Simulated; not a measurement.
**What DFT gives for TlNiF3**

```yaml
crystal:
  lattice:
    - [4.02801, 0.00000, 0.00000]
    - [0.00000, 4.02801, 0.00000]
    - [0.00000, 0.00000, 4.02801]
  atoms:
    - { symbol: Ni, position: [0.00000, 0.00000, 0.00000] }
    - { symbol: F, position: [0.50000, 0.00000, 0.00000] }
    - { symbol: F, position: [0.00000, 0.50000, 0.00000] }
    - { symbol: F, position: [0.00000, 0.00000, 0.50000] }
    - { symbol: Tl, position: [0.50000, 0.50000, 0.50000] }
```

Method: PBE, with U_eff = 5.31 eV on Ni d (all-electron-ortho-atomic projectors), collinear spin; PAW, plane waves to 420 eV, 6×6×6 Γ-centred mesh, gaussian occupations (width 0.0691 eV), atoms fixed.

Magnetic state (reached from a saved solution, and it need not be the lowest): Ni1 up.

Q: What is the character of the valence top and the conduction bottom?

A: Within 0.7 eV of the edges, the states project mainly on Tl s (55 %) and F p (41 %) below the gap and on Ni d (89 %) above it.

Q: What do density and ELF say about some of the short contacts?

A: Ni–F at 2.01 Å: least valence density 0.44 e/Å³ and ELF 0.09 there. Tl–F at 2.85 Å: least valence density 0.13 e/Å³ and ELF 0.06 there, a closed-shell (ionic or weak) contact. These are pseudo-fields; inside the PAW spheres they differ from the all-electron ones.

Q: Metal or insulator? Give the gap.

A: The gap is 2.95 eV, indirect or between spins (the least direct gap found is 3.11 eV).

Q: How is the charge shared?

A: Bader charges in e: Tl +0.87, Ni +1.46, F -0.78. In the mean Ni gives up most and F takes most.

Q: What does the stress say?

A: The pressure is 10.1 GPa (compression positive), so with the atoms held at these fractions the cell would first expand.

Origin: a known structure type with other elements, at an estimated volume, so it need not be a known compound. Caveats: no spin-orbit coupling, which can shift this gap by tenths of an eV; atoms or cell far from equilibrium; gaps of Fe, Co and Ni magnets come out low on these datasets.

The run behind this (5 atoms in its input) took 42 s on one thread (processor not recorded). The program was a development build.
